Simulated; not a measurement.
Cd5HgSe6 and its competing phases

These are results of DFT PBE, scalar-relativistic, plane waves, PAW, not measurements. All cells share a 420 eV cutoff and Γ-centred k meshes spaced at most about 0.3 Å⁻¹ (about 0.25 or finer for metals, 2π included). No spin polarisation.

Formation energies are uncorrected and refer to the elements' standard structures at the same level. The references include crystalline Hg.

All energies are static (0 K, no zero-point motion). For metals, differences of a few meV/atom aren't resolved. Spin–orbit coupling, which can matter for Hg, is left out. The reference form of Se is held partly by dispersion forces, which this level lacks.

The competitors are the elements and 9 reference phases of this chemical system (from databases or known types, among them Cd2Hg, Cd3Hg, CdHg, CdHg2, CdHg3, CdHgSe2, CdSe, CdSe2), relaxed at the same level; other known phases may be missing.

The candidate was reached from: Cd and Hg ordered on zinc blende sites.

```cif
data_structure
_symmetry_space_group_name_H-M 'P-4m2'
_symmetry_Int_Tables_number 115
_cell_length_a 4.3924
_cell_length_b 4.3924
_cell_length_c 18.5858
_cell_angle_alpha 90.000
_cell_angle_beta 90.000
_cell_angle_gamma 90.000
_cell_volume 358.58
loop_
_atom_site_label
_atom_site_type_symbol
_atom_site_symmetry_multiplicity
_atom_site_Wyckoff_symbol
_atom_site_fract_x
_atom_site_fract_y
_atom_site_fract_z
_atom_site_occupancy
Cd1 Cd 2 e 0.00000 0.00000 0.83209 1
Cd2 Cd 2 f 0.50000 0.50000 0.33398 1
Cd3 Cd 1 d 0.00000 0.00000 0.50000 1
Hg1 Hg 1 b 0.50000 0.50000 0.00000 1
Se1 Se 2 g 0.50000 0.00000 0.91494 1
Se2 Se 2 g 0.50000 0.00000 0.25095 1
Se3 Se 2 g 0.00000 0.50000 0.41699 1
```

Question: Where does it stand against these competitors?

Answer: Too close to call. Its formation energy is -0.562 eV/atom. The lowest competing mixture at this composition is this:

```tsv
phase	space group	source	share of atoms	ΔE_f (eV/atom)
CdSe	F-43m (No. 216)	Materials Project	0.8333	-0.633
HgSe	F-43m (No. 216)	COD	0.1667	-0.219
```

The mixture lies at -0.564 eV/atom, and the candidate lies level with it within the noise. The candidate matches no cell in the subsets of the Crystallography Open Database and the Materials Project at hand.
